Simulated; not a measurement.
The cell is SiC as a honeycomb monolayer; cell and atoms were relaxed with r2SCAN. In-plane lattice: a = 3.078 Å, b = 3.078 Å, γ = 120.0°; thickness between the outer nuclei 0.00 Å. Around Si lie 3 C at 1.78 Å; around C lie 3 Si at 1.78 Å.

The questions ask for values computed with an electronic-structure code on this geometry. Values at 0 K without nuclear motion; spin polarisation is off, and the phase may be a hypothetical one.

Given (12×12×1 mesh): The r2SCAN gap is indirect, 2.87 eV (K to M), below the direct gap of 2.92 eV at K.

(1) How does the gap change from r2SCAN to PBE (12×12×1)?

(2) How does the gap change from r2SCAN to HSE06 (6×6×1)?

(3) What does PBE0 give for the gap (6×6×1 mesh)?

Answers

(1) The PBE gap is indirect, 2.58 eV (K to M), below the direct gap of 2.62 eV at K. A second conduction valley, at K, lies only 37 meV higher, so their order isn't settled. The gap differs by -0.29 eV from r2SCAN's.

(2) The HSE06 gap is indirect, 3.38 eV (K to M), below the direct gap of 3.46 eV at K. The gap differs by +0.51 eV from r2SCAN's.

(3) With PBE0 the valence top lies at K and the conduction bottom at M, 4.08 eV higher; the smallest vertical gap, at K, is 4.17 eV. The gap differs by +1.21 eV from r2SCAN's.

The meshes of the hybrids are coarse, so their gaps aren't converged to the digits shown.

Set aside, since their points miss a band edge that the other levels read or their mesh is too coarse: LC-ωPBE, Hartree-Fock.

Time and hardware: 6 timed runs behind this (inputs of 2 atoms) needed 3 to 56 s of wall time each (median 21 s), on 2 threads of AMD EPYC 7R13 (Zen 3), plus one NVIDIA H100 GPU for 4 of the runs. Of these: PBE band structure, 3 s on 2 threads; PBE0 single point, 56 s on one NVIDIA H100 GPU, with 2 threads. This isn't a like-for-like benchmark. The hosts were shared, so the times are rough. The program was a development build.
